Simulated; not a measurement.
Input and command of a calculation (plane waves; scalar-relativistic PAW potentials unless the input names others):

```yaml
crystal:
  lattice:
    - [0.0, 3.041, 3.041]
    - [3.041, 0.0, 3.041]
    - [3.041, 3.041, 0.0]
  atoms:
    - { symbol: SIx, position: [0.0, 0.0, 0.0] }
    - { symbol: Ge, position: [0.25, 0.25, 0.25] }
    - { symbol: Ge, position: [0.75, 0.75, 0.75] }
basis:
  ecutwfc: 420
kpoints:
  mp_grid: { grid: [12, 12, 12] }
hamiltonian:
  xc: lda
scf:
  occupations: { method: fermi_dirac, width: 0.15 }
  max_iter: 60
output:
  forces: true
  eigenvalues: true
  stress: true
```

```bash
dft run input.yaml --threads 1 --pin off --max-ram 1228MiB --backend cpu --events-out ev --progress --plain --runs-dir out
```

Task: What is wrong with this input?

Result: The program refuses it, because of an unknown element (crystal.atoms[0].symbol: "Si" → "SIx"). With the sound run's settings it is accepted.

Abridged log:
```
Error: YAML parse error: error: line 7 column 17: `SIx` is not an element symbol (H … Og, case-exact)
 --> <input>:7:17
  |
5 |     - [3.041, 3.041, 0.0]
6 |   atoms:
7 |     - { symbol: SIx, position: [0.0, 0.0, 0.0] }
  |                 ^ `SIx` is not an element symbol (H … Og, case-exact)
8 |     - { symbol: Ge, position: [0.25, 0.25, 0.25] }
9 |     - { symbol: Ge, position: [0.75, 0.75, 0.75] }
  |
```